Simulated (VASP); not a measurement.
# Ni2Ge (P-3m1) in VASP: relaxation of cell and atoms with PBE

Aim: the relaxation of cell and atoms of Ni2Ge with PBE.

Program: VASP 6.6.1. These are calculated values, not measurements. Logs are shortened: lines on timing, memory, paths and dates and some standing lists are left out, and cuts for length are marked.

## (1) The structure

It takes space group P-3m1 (No. 164, trigonal). Conventional cell: a = 2.930 Å, b = 2.930 Å, c = 4.818 Å, α = 90.00°, β = 90.00°, γ = 120.00°. Ni (site symmetry 3m) is surrounded by 3 Ge at 2.08 Å. Around Ge (site symmetry -3m) lie 6 Ni at 2.08 Å.

The cell was built by a generator and needn't be a form met in nature.

## (2) Relaxation of cell and atoms, PBE, collinear spin, ferromagnetic start

INCAR

```
SYSTEM = Ni2Ge
ALGO = Fast
EDIFF = 1E-4
EDIFFG = -0.08
ENCUT = 520
GGA = PE
IBRION = 2
ISIF = 3
ISMEAR = 0
ISPIN = 2
LASPH = .TRUE.
LCHARG = .FALSE.
LMAXMIX = 4
LORBIT = 11
LREAL = .FALSE.
LWAVE = .FALSE.
MAGMOM = 1 1 0
NELM = 60
NSW = 24
PREC = Normal
SIGMA = 0.15
```

KPOINTS

```
k-points
0
G
  8 8 4
  0 0 0
```

POSCAR

```
Ni2Ge
1.0
    2.9303752600      0.0000000000      0.0000000000
   -1.4651876300      2.5377794200      0.0000000000
    0.0000000000      0.0000000000      4.8177354700
Ni Ge
2 1
Direct
    0.3333333300      0.6666666700      0.2500000000
    0.6666666700      0.3333333300      0.7500000000
    0.0000000000      0.0000000000      0.0000000000
```

Potentials or basis: VASP PAW PBE potentials, release 64 (Ni, Ge_d).

Run with:

```
$ cat potpaw_PBE.64/Ni/POTCAR potpaw_PBE.64/Ge_d/POTCAR > POTCAR
$ mpirun -np 1 vasp_std > vasp.out
```

OUTCAR:

```text
SYSTEM = Ni2Ge
   EDIFF = 1E-4
   EDIFFG = -0.08
   ENCUT = 520
   GGA = PE
   IBRION = 2
   ISIF = 3
   ISMEAR = 0
   ISPIN = 2
   LASPH = .TRUE.
   LORBIT = 11
   LREAL = .FALSE.
   NELM = 60
   NSW = 24
   PREC = Normal

 ion  position               nearest neighbor table
   1  0.333  0.667  0.250-   3 2.08   3 2.08   3 2.08   2 2.94   2 2.94   2 2.94   2 2.94   2 2.94
                             2 2.94
   2  0.667  0.333  0.750-   3 2.08   3 2.08   3 2.08   1 2.94   1 2.94   1 2.94   1 2.94   1 2.94
                             1 2.94
   3  0.000  0.000  0.000-   1 2.08   2 2.08   2 2.08   1 2.08   2 2.08   1 2.08

  LATTYP: Found a hexagonal cell.
 ALAT       =     2.9303752600
 C/A-ratio  =     1.6440677533

  Lattice vectors:

 A1 = (   2.9303752600,   0.0000000000,   0.0000000000)
 A2 = (  -1.4651876300,   2.5377794200,   0.0000000000)
 A3 = (   0.0000000000,   0.0000000000,   4.8177354700)

Analysis of symmetry for initial positions (statically):
=====================================================================
 Subroutine PRICEL returns:
 Original cell was already a primitive cell.

 Routine SETGRP: Setting up the symmetry group for a
 hexagonal supercell.

 Subroutine GETGRP returns: Found 12 space group operations
 (whereof 12 operations were pure point group operations)
 out of a pool of 24 trial point group operations.

The static configuration has the point symmetry D_3d.

Analysis of symmetry for dynamics (positions and initial velocities):
=====================================================================
 Subroutine PRICEL returns:
 Original cell was already a primitive cell.

 Routine SETGRP: Setting up the symmetry group for a
 hexagonal supercell.

 Subroutine GETGRP returns: Found 12 space group operations
 (whereof 12 operations were pure point group operations)
 out of a pool of 24 trial point group operations.

The dynamic configuration has the point symmetry D_3d.

Analysis of structural, dynamic, and magnetic symmetry:
=====================================================================
 Subroutine PRICEL returns:
 Original cell was already a primitive cell.

 Routine SETGRP: Setting up the symmetry group for a
 hexagonal supercell.

 Subroutine GETGRP returns: Found 12 space group operations
 (whereof 12 operations were pure point group operations)
 out of a pool of 24 trial point group operations.

The overall configuration has the point symmetry D_3d.

 Subroutine INISYM returns: Found 12 space group operations
 (whereof 12 operations are pure point group operations),
 and found     1 'primitive' translations

----------------------------------------------------------------------------------------

                                     Primitive cell

  volume of cell :      35.8278

  direct lattice vectors                    reciprocal lattice vectors
     2.930375260  0.000000000  0.000000000     0.341253222  0.197022640  0.000000000
    -1.465187630  2.537779420  0.000000000     0.000000000  0.394045279  0.000000000
     0.000000000  0.000000000  4.817735470     0.000000000  0.000000000  0.207566398

  length of vectors
     2.930375260  2.930375262  4.817735470     0.394045279  0.394045279  0.207566398

  position of ions in fractional coordinates (direct lattice)
     0.333333330  0.666666670  0.250000000
     0.666666670  0.333333330  0.750000000
     0.000000000  0.000000000  0.000000000

  ion indices of the primitive-cell ions
   primitive index   ion index
                 1           1
                 2           2
                 3           3

----------------------------------------------------------------------------------------

 KPOINTS: k-points

[... 22 lines left out ...]
 Following reciprocal coordinates:
            Coordinates               Weight
  0.000000  0.000000  0.000000      1.000000
  0.125000  0.000000  0.000000      6.000000
  0.250000  0.000000  0.000000      6.000000
  0.375000  0.000000  0.000000      6.000000
  0.500000  0.000000  0.000000      3.000000
  0.125000  0.125000  0.000000      6.000000
[... 16 lines left out ...]
 -0.125000  0.500000  0.250000     12.000000
  0.250000  0.250000  0.250000     12.000000
 [... further k-points ...]
   k-points           NKPTS =     35   k-points in BZ     NKDIM =     35   number of bands    NBANDS=     22
   number of dos      NEDOS =    301   number of ions     NIONS =      3
   total plane-waves  NPLWV =   7168
   dimension x,y,z NGX =    16 NGY =   16 NGZ =   28
   dimension x,y,z NGXF=    32 NGYF=   32 NGZF=   56
   ions per type =               2   1
   NGX,Y,Z   is equivalent  to a cutoff of   9.08,  9.08,  9.66 a.u.
   NGXF,Y,Z  is equivalent  to a cutoff of  18.15, 18.15, 19.32 a.u.
 SYSTEM =  Ni2Ge
   PREC   = normal    normal or accurate (medium, high low for compatibility)
   ISTART =      0    job   : 0-new  1-cont  2-samecut
   ICHARG =      2    charge: 1-file 2-atom 10-const
   ISPIN  =      2    spin polarized calculation?
   LNONCOLLINEAR =      F non collinear calculations
   LSORBIT =      F    spin-orbit coupling
   LASPH  =      T    aspherical Exc in radial PAW
   ENCUT  =  520.0 eV  38.22 Ry    6.18 a.u.   5.45  5.45  8.96*2*pi/ulx,y,z
   NELM   =     60;   NELMIN=  2; NELMDL= -5     # of ELM steps
   EDIFF  = 0.1E-03   stopping-criterion for ELM
   LREAL  =      F    real-space projection
   EDIFFG = -.8E-01   stopping-criterion for IOM
   NSW    =     24    number of steps for IOM
   IBRION =      2    ionic relax: 0-MD 1-quasi-New 2-CG
   NFREE  =      1    steps in history (QN), initial steepest desc. (CG)
   ISIF   =      3    stress and relaxation
   ISYM   =      2    0-nonsym 1-usesym 2-fastsym
   POTIM  = 0.5000    time-step for ionic-motion
   TEBEG  =    0.0;   TEEND  =   0.0 temperature during run
   PSTRESS=    0.0 pullay stress
   NELECT =      34.0000    total number of electrons
   NUPDOWN=      -1.0000    fix difference up-down
   EMIN   =  10.00;   EMAX   =-10.00  energy-range for DOS
   EFERMI =   0.00;   METHOD = LEGACY
   ISMEAR =     0;   SIGMA  =   0.15  broadening in eV -4-tet -1-fermi 0-gaus
   EFERMI_NEDOS =   21; number of points for ismear=-14 and -15
   IALGO  =     68    algorithm
   IMIX   =      4    mixing-type and parameters
     AMIX     =   0.40;   BMIX     =  1.00
     AMIX_MAG =   1.60;   BMIX_MAG =  1.00
  volume/ion in A,a.u.               =      11.94        80.59
  Fermi-wavevector in a.u.,A,eV,Ry     =   1.608772  3.040138 35.213875  2.588147
  Thomas-Fermi vector in A             =   2.704588
   LORBIT       =     11    0 simple, 1 ext, 2 COOP (PROOUT), +10 PAW based schemes
   GGA     = PE    functional components
   LHFCALC =     F    Hartree Fock is set to
   AEXX    =    0.0000 exact exchange contribution
   IVDW    =     0    specifies the selected vdW correction
   LEPSILON=     F    determine dielectric tensor
   LRPA    =     F    only Hartree local field effects (RPA)
 conjugate gradient relaxation of ions
 spin polarized calculation
 RMM-DIIS sequential band-by-band and
 Gauss-broadening in eV      SIGMA  =   0.15
  energy-cutoff  :      520.00
  volume of cell :       35.83
 maximum number of plane-waves:       996
   NGX = 11   NGY = 11   NGZ = 17

--------------------------------------- Ionic step        1  -------------------------------------------

 number of electron      34.0000025 magnetization       0.0067802

 number of electron      34.0000025 magnetization      -0.0003340

 Free energy of the ion-electron system (eV)
  ---------------------------------------------------
  ext. energy  EPLUGINS =         0.00000000
  ---------------------------------------------------
  free energy    TOTEN  =       -12.53122881 eV

  energy without entropy =      -12.51864771  energy(sigma->0) =      -12.52493826

------------------------ aborting loop because EDIFF is reached ----------------------------------------

  FORCE on cell =-STRESS in cart. coord.  units (eV):
  Direction    XX          YY          ZZ          XY          YZ          ZX
  --------------------------------------------------------------------------------------
  -------------------------------------------------------------------------------------
  Total       13.6695055     13.6695055     11.5596439     -0.0000000     -0.0000000      0.0000000
  in kB      611.2844190    611.2844200    516.9338583     -0.0000000     -0.0000000      0.0000000
  external PRESSURE =     579.8342324 kB  Pullay stress =       0.0000000 kB
[... 26 lines left out ...]
 number of electron      34.0000113 magnetization      -0.0147262

 number of electron      34.0000122 magnetization       0.0022356

 E-fermi :   3.4621     XC(G=0): -10.0347

 val. band max:        3.4382008193   @ k =   0.2500   0.2500   0.0000
 cond. band min:       3.4635962157   @ k =   0.3750   0.1250   0.5000
 fundamental gap:      0.0253953964
 Fermi energy:         3.4621458069

 spin component 1

 k-point     1 :       0.0000    0.0000    0.0000
  band No.  band energies     occupation
      1     -20.9586      1.00000
      2     -20.9585      1.00000
      3     -20.9134      1.00000
      4     -20.9133      1.00000
      5     -20.9019      1.00000
      6      -5.9603      1.00000
[... 1264 lines left out ...]
  FREE ENERGIE OF THE ION-ELECTRON SYSTEM (eV)
  ---------------------------------------------------
  free  energy   TOTEN  =       -12.8429369991 eV

  energy  without entropy=      -12.8274593387  energy(sigma->0) =      -12.83519817

[... ionic steps 4 to 18 ...]

--------------------------------------- Ionic step       19  -------------------------------------------

 number of electron      33.9999960 magnetization      -0.0000065

------------------------ aborting loop because EDIFF is reached ----------------------------------------
[... 73 lines left out ...]
 number of electron      34.0000035 magnetization      -0.0000111

 number of electron      34.0000035 magnetization       0.0000005

 Free energy of the ion-electron system (eV)
  ---------------------------------------------------
  ext. energy  EPLUGINS =         0.00000000
  ---------------------------------------------------
  free energy    TOTEN  =       -15.44813827 eV

  energy without entropy =      -15.43112959  energy(sigma->0) =      -15.43963393

 E-fermi :   9.0841     XC(G=0): -12.8009

 val. band max:        9.0100054958   @ k =   0.3750   0.0000   0.2500
 cond. band min:       9.1617149277   @ k =  -0.1250   0.5000   0.2500
 fundamental gap:      0.1517094319
 Fermi energy:         9.0841244154

 spin component 1

 k-point     1 :       0.0000    0.0000    0.0000
  band No.  band energies     occupation
      1     -15.8649      1.00000
      2     -15.8648      1.00000
      3     -15.7758      1.00000
      4     -15.6776      1.00000
      5     -15.6776      1.00000
      6      -4.4746      1.00000
[... 1225 lines left out ...]
  FREE ENERGIE OF THE ION-ELECTRON SYSTEM (eV)
  ---------------------------------------------------
  free  energy   TOTEN  =       -15.4481382671 eV

  energy  without entropy=      -15.4311295900  energy(sigma->0) =      -15.43963393

 reached required accuracy - stopping structural energy minimisation

 total charge

# of ion       s       p       d       tot
------------------------------------------
    1        0.433   0.431   8.400   9.263
    2        0.433   0.431   8.400   9.263
    3        1.148   1.202  10.120  12.470
--------------------------------------------------
tot          2.014   2.063  26.920  30.996

 magnetization (x)

# of ion       s       p       d       tot
------------------------------------------
    1        0.000   0.000  -0.000  -0.000
    2        0.000   0.000  -0.000  -0.000
    3       -0.000   0.000   0.000   0.000
--------------------------------------------------
tot         -0.000   0.000  -0.000  -0.000
```

Wall time 3.5 min (1 thread of Intel Xeon 6975P-C (Granite Rapids), shared host); peak memory 0.17 GiB.

What came out:

| Item | Value |
| --- | --- |
| Free energy | -15.4481 eV |
| Relaxed volume | 12.50 Å³/atom |
| Relaxed cell | a = 2.763 Å, b = 2.763 Å, c = 5.670 Å, α = 90.00°, β = 90.00°, γ = 120.00° |
| Space group after relaxing (to 0.05 Å) | P-3m1 (No. 164) |
| Energy gained by relaxing | 972.3 meV/atom |
| Ionic steps | 21 |
| Pressure after relaxing | -0.6 GPa |
| Largest force after relaxing | 0.061 eV/Å |
| Band gap on the k mesh | none (metal or under the smearing width) |
| Net moment | 0.00 μB per cell |
| Valence electrons inside the program's atomic spheres | Ni 9.26; Ge 12.47 |

Forces on the atoms (eV/Å):
```
Ni   0.000  0.000 -0.061
Ni   0.000  0.000  0.061
Ge   0.000  0.000  0.000
```

Stress tensor (GPa, compression positive):
```
-0.71  0.00  0.00
 0.00 -0.71  0.00
 0.00  0.00 -0.33
```

Step by step:
```
step  energy change (eV)  largest force (eV/Å)  pressure (GPa)  volume (Å³)
   1              0.0000                6.2932           57.98        35.83
   2             -0.2346                0.5056          -19.29        63.22
   3             -0.3117                1.1682            2.75        46.22
   4             -1.9657                0.3064          -14.00        49.20
   5             -2.1024                0.6836           -9.96        47.17
   6             -2.1245                0.8157           -7.99        46.65
   7             -2.3409                1.3772            0.59        42.16
   8             -2.3567                1.4853            0.81        41.31
   9             -2.3550                1.7418            7.88        39.64
  10             -2.3614                1.6911            8.02        40.38
  11             -2.3606                1.6192            1.17        40.84
  12             -2.3615                1.5947            3.00        40.60
  13             -2.5210                1.2125            3.85        39.48
  14             -2.5300                1.1793           13.63        36.24
  15             -2.6400                0.5260            6.58        38.14
  16             -2.6516                0.1313            7.40        37.60
  17             -2.7360                0.4518           -3.35        39.47
  18             -2.7356                0.3811           -2.76        39.32
  19             -2.7940                0.4014           -0.67        38.98
  20             -2.9088                0.3379           -0.46        37.72
  21             -2.9169                0.0606           -0.58        37.49
```

Final structure:
```cif
data_structure
_symmetry_space_group_name_H-M 'P 1'
_symmetry_Int_Tables_number 1
_cell_length_a 2.7631
_cell_length_b 2.7631
_cell_length_c 5.6697
_cell_angle_alpha 90.000
_cell_angle_beta 90.000
_cell_angle_gamma 120.000
_cell_volume 37.49
loop_
_atom_site_label
_atom_site_type_symbol
_atom_site_fract_x
_atom_site_fract_y
_atom_site_fract_z
_atom_site_occupancy
Ni1 Ni 0.33333 0.66667 0.32776 1
Ni2 Ni 0.66667 0.33333 0.67224 1
Ge1 Ge 0.00000 0.00000 0.00000 1
```

Levels at points of the mesh, in eV from the Fermi level:
Spin up:
| k point | band 15 | band 16 | band 17 | band 18 | band 19 | band 20 |
| --- | --- | --- | --- | --- | --- | --- |
| (0.00, 0.00, 0.00) | -1.09 | -1.09 | -0.84 | -0.84 | 9.24 | 10.29 |
| (0.50, 0.00, 0.00) | -0.45 | -0.42 | -0.35 | 0.58 | 1.72 | 4.40 |
| (0.00, 0.00, 0.50) | -1.06 | -1.06 | -0.78 | -0.78 | 4.10 | 10.21 |
| (0.50, 0.00, 0.50) | -1.01 | -0.45 | -0.36 | 0.47 | 2.09 | 5.71 |
Spin down:
```csv
k point,band 15,band 16,band 17,band 18,band 19,band 20
"(0.00, 0.00, 0.00)",-1.09,-1.09,-0.84,-0.84,9.24,10.29
"(0.50, 0.00, 0.00)",-0.45,-0.42,-0.35,0.58,1.72,4.40
"(0.00, 0.00, 0.50)",-1.06,-1.06,-0.78,-0.78,4.10,10.21
"(0.50, 0.00, 0.50)",-1.01,-0.45,-0.36,0.47,2.09,5.71
```

Caveat: the relaxation stopped at a loose force limit of 0.08 eV/Å, so its end isn't a converged minimum.
